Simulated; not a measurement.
Structure: In2PN as one 4-atom ordering (R3m) on the zincblende lattice, at its r2SCAN minimum. The symmetry is R3m (No. 160, trigonal); conventional cell a = 3.838 Å, c = 19.172 Å, 20.39 Å³ an atom. N is surrounded by 4 In at 2.17–2.29 Å; P is surrounded by 4 In at 2.46–2.55 Å; In is surrounded by 3 N at 2.29 Å and 1 P at 2.55 Å; In is surrounded by 1 N at 2.17 Å and 3 P at 2.46 Å.

The questions ask for values computed with an electronic-structure code on this geometry. All values are calculated for a non-magnetic cell, which may be hypothetical.

Question: What gap does PBE give, and where are the band edges?

Answer: PBE gives no gap: the lowest nominally empty band dips 0.24 eV below the top of the last filled one (its bottom at Γ–S₀ (0.20 of the way from Γ), the top at Γ), so the cell is a metal or semimetal at this level.

Question: What does PBE+SOC give for the gap (8×8×8 mesh)?

Answer: PBE+SOC gives no gap: the lowest nominally empty band dips 0.20 eV below the top of the last filled one (its bottom at Γ–S₀ (0.20 of the way from Γ), the top at Γ), so the cell is a metal or semimetal at this level.

Question: What does r2SCAN give for the gap (8×8×8 mesh)?

Answer: With r2SCAN the bands overlap by 0.16 eV (counted from 1, band 18 peaks at Γ and band 19 bottoms out at Γ–S₀ (0.20 of the way from Γ)): no gap.

Only the levels marked +SOC include spin-orbit coupling.

Where an edge lies off the special points, it is a point of the mesh or the k point where a search put PBE's edge or least direct gap, reused for the other functionals, whose own edges may lie a little apart.

Timing: 5 timed runs behind this (inputs of 4 atoms) took 7.3 to 52 s of wall time each (median 30 s), on 2 threads (processor not recorded). Of these: PBE band structure, 7.3 s; r2SCAN single point, 12 s; PBE relaxation, 38 s; r2SCAN relaxation, 52 s. This isn't a like-for-like benchmark. The program was a development build.
